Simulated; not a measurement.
Computed with DFT PBE, scalar-relativistic, plane waves, PAW. Settings: cutoff 420 eV, Γ-centred meshes spaced at most about 0.3 Å⁻¹, and about 0.25 Å⁻¹ or finer for metals (2π included), Gaussian smearing. Collinear spin in cells that started with moments and kept them past the coarse steps, no spin elsewhere.

Each of these unrelaxed guesses is relaxed in cell and atoms within its symmetry. A guess keeps its type if space group and coordination stay and the shape of the cell changes little (axis ratios within about 15 %, angles within 6°); the volume may change.

1. Te3PdBr

```
Te Pd Br
1.0
     5.28984    0.00000    0.00000
     0.00000    5.28984    0.00000
     0.00000    0.00000    5.28984
Te Pd Br
3 1 1
Direct
  0.50000 0.00000 0.00000
  0.00000 0.50000 0.00000
  0.00000 0.00000 0.50000
  0.50000 0.50000 0.50000
  0.00000 0.00000 0.00000
```

2. CoH2Br (collinear spin from parallel moments)

```
Co H Br
1.0
     3.08288    0.00000    0.00000
     0.00000    3.08288    0.00000
     0.00000    0.00000    6.10480
Co H Br
1 2 1
Cartesian
  0.0000 0.0000 0.0000
  1.5414 1.5414 1.4923
  1.5414 1.5414 4.6125
  0.0000 0.0000 3.0524
```

Problem. Which keep their type?

Solution. Guess 1 keeps its type.

```tsv
guess	kept	start group	end group	V start (Å³/atom)	V end	b/a and c/a, end over start	nearest neighbours start	nearest neighbours end
1	yes	Pm-3m	Pm-3m	29.6	34.7	1.00, 1.00	Br 6, Pd 12, Te 2	Br 6, Pd 12, Te 2
2	no	P4/mmm	P4/mmm	14.5	31.4	1.00, 0.42	Br 10, Co 8, H 9	Br 2, Co 2, H 1
```

Neighbours count within 15 % of an atom's shortest distance; end groups are read at 0.02 Å (0.05 Å in metals).

No dispersion correction is applied, so the spacing and binding between layers, chains or molecules are poorly described (CoH2Br P4/mmm). These runs have no spin–orbit coupling, which can matter for Te. No Hubbard U is applied to the 3d shell of Co. The magnetic state reached may not be the lowest. Cells relaxed within their symmetry can be saddle points.

Timing: of two of the runs behind this (PBE cell relaxation; inputs of 4 to 5 atoms), the shorter took 64 s of wall time and the longer 81 s, on one thread of Arm Neoverse V2. Launch command: `dft run input.yaml --threads 1 --pin off --max-ram 2048MiB --backend cpu --events-out ev --progress --plain --runs-dir out`. The hosts were shared with other jobs. The program was a development build.
